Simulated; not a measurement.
The cell is PtSe2 (1T monolayer); cell and atoms were relaxed with r2SCAN. In-plane lattice: a = 3.703 Å, b = 3.703 Å, γ = 120.0°; thickness between the outer nuclei 2.64 Å. Pt is surrounded by 6 Se at 2.51 Å; Se is surrounded by 3 Pt at 2.51 Å.

```
CELL_PARAMETERS angstrom
3.70279 0.00000 0.00000
-1.85139 3.20671 0.00000
0.00000 0.00000 30.06206
ATOMIC_POSITIONS crystal
Pt 0.00000 0.00000 0.29938
Se 0.33333 0.66667 0.34324
Se 0.66667 0.33333 0.25553
```
The sheet repeats along a and b alone.

3 runs of the program on this cell differ in the functional (and in the settings that go with it). Levels are in eV from each run's valence top; v1 is the last filled band, c1 the first empty one.

Run A, mean stress -1.0 N/m (compression positive):
```tsv
point	v5	v3	v1	c1	c2	c3
Γ	-3.73	-0.69	0.00	3.65	3.65	5.27
M	-3.21	-2.56	-1.65	3.12	3.41	5.55
K	-4.04	-2.56	-1.48	2.43	2.43	7.07
K–Γ (0.88)	-3.78	-0.58	-0.02	3.23	3.55	5.44
```

Run B, mean stress -1.0 N/m (compression positive):
```tsv
point	v5	v3	v1	c1	c2	c3
Γ	-3.82	-0.73	0.00	4.33	4.33	5.88
M	-3.30	-2.64	-1.69	3.83	4.11	6.24
K	-4.12	-2.60	-1.53	3.11	3.11	7.79
K–Γ (0.88)	-3.86	-0.62	-0.02	3.90	4.23	6.05
```

Run C, mean stress -2.3 N/m (compression positive):
```tsv
point	v5	v3	v1	c1	c2	c3
Γ	-2.89	-0.70	-0.01	2.97	2.97	4.47
M	-2.35	-1.97	-1.48	2.39	2.70	4.57
K	-3.51	-2.34	-0.97	1.74	1.74	6.00
K–Γ (0.88)	-2.94	-0.60	0.00	2.57	2.87	4.70
```

Task: Match the runs to LDA, HSE06, PBE0.

Result: A is HSE06, B is PBE0, C is LDA. In order of the gap: LDA 1.29, HSE06 1.94, PBE0 2.56 eV.

The cell comes from a prototype generator: it can be a known phase or a hypothetical one. Spin polarisation is off.

Spin-orbit coupling is left out, which matters wherever the heavy atoms make up the band edges.

The program warns that its thresholds are loose for a hybrid's stress.

Where an edge lies off the special points, it is a point of the mesh or the k point where a search put PBE's edge or least direct gap, reused for the other functionals, whose own edges may lie a little apart.

The meshes of the hybrids are coarse, so their gaps aren't converged to the digits shown.

Wall-clock times with 3 atoms in the input: LDA single point, 4.2 s; PBE band structure, 6.6 s; PBE relaxation, 21 s; r2SCAN relaxation, 38 s; PBE0 single point, 2.8 min; HSE06 single point, 2.8 min. They ran on 4 threads of Arm Neoverse V1. Launch command: `dft run input.yaml --threads 4 --pin off --max-ram 7372MiB --backend cpu --events-out ev --progress --plain --runs-dir out`. This isn't a like-for-like benchmark. The hosts were shared, and the program was a development build.
